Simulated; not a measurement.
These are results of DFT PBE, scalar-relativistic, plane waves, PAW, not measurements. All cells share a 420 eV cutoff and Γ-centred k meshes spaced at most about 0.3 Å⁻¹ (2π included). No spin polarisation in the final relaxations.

All energies are static (0 K, no zero-point motion).

Two forms of Be2ZnTe3 were relaxed alike.

A.

```yaml
crystal:
  lattice:
    - [-2.05601, 2.05601, 8.81640]
    - [2.05601, -2.05601, 8.81640]
    - [2.05601, 2.05601, -8.81640]
  atoms:
    - { symbol: Be, position: [0.67120, 0.67120, 0.00000] }
    - { symbol: Be, position: [0.32880, 0.32880, 0.00000] }
    - { symbol: Zn, position: [0.00000, 0.00000, 0.00000] }
    - { symbol: Te, position: [0.59356, 0.09356, 0.50000] }
    - { symbol: Te, position: [0.25000, 0.75000, 0.50000] }
    - { symbol: Te, position: [0.90644, 0.40644, 0.50000] }
```

B.

```yaml
crystal:
  lattice:
    - [4.10987, 0.00000, 0.00000]
    - [-2.05494, 3.55925, 0.00000]
    - [0.00000, 0.00000, 20.42359]
  atoms:
    - { symbol: Be, position: [0.66667, 0.33333, 0.17029] }
    - { symbol: Be, position: [0.66667, 0.33333, 0.82988] }
    - { symbol: Be, position: [0.33333, 0.66667, 0.32988] }
    - { symbol: Be, position: [0.33333, 0.66667, 0.67029] }
    - { symbol: Zn, position: [0.66667, 0.33333, 0.50199] }
    - { symbol: Zn, position: [0.33333, 0.66667, 0.00199] }
    - { symbol: Te, position: [0.66667, 0.33333, 0.29114] }
    - { symbol: Te, position: [0.66667, 0.33333, 0.63180] }
    - { symbol: Te, position: [0.66667, 0.33333, 0.94990] }
    - { symbol: Te, position: [0.33333, 0.66667, 0.13180] }
    - { symbol: Te, position: [0.33333, 0.66667, 0.44990] }
    - { symbol: Te, position: [0.33333, 0.66667, 0.79114] }
```

Question: Which is lower in energy, and by how much?

Answer: A is lower, by 16 meV/atom. A has Be and Zn ordered on zinc blende sites, space group I-4m2 (No. 119), 24.8 Å³/atom and a gap of 1.99 eV on its mesh; B has Be and Zn ordered on wurtzite sites, space group P6_3mc (No. 186), 24.9 Å³/atom and a gap of 1.67 eV. In A, Be is surrounded by 4 Te at 2.47–2.48 Å; around Zn lie 4 Te at 2.64 Å; Te on a site of symmetry 2mm is surrounded by 2 Be at 2.47 Å and 2 Zn at 2.64 Å; 1 more site not described. In B, around Be on its first site lie 4 Te at 2.47–2.50 Å; Zn is surrounded by 4 Te at 2.60–2.65 Å; Te on its first site is surrounded by 4 Be at 2.47–2.50 Å; 3 more sites not described. Both come from invented guesses.

These runs have no spin–orbit coupling, which can matter for Te. Kohn–Sham gaps at this level usually fall short of measured ones. The missing spin–orbit coupling can work the other way here. Cells relaxed within their symmetry can be saddle points.

Cost: of two of the runs behind this (PBE cell relaxation; inputs of 6 to 12 atoms), the shorter took 4.4 min of wall time and the longer 9.9 min, on one thread of Intel Xeon at 2.5 GHz (Skylake/Cascade Lake). Launch command: `dft run input.yaml --threads 1 --pin off --max-ram 2560MiB --backend cpu --events-out ev --progress --plain --runs-dir out`. The hosts were shared, so the times are rough. The program was a development build.
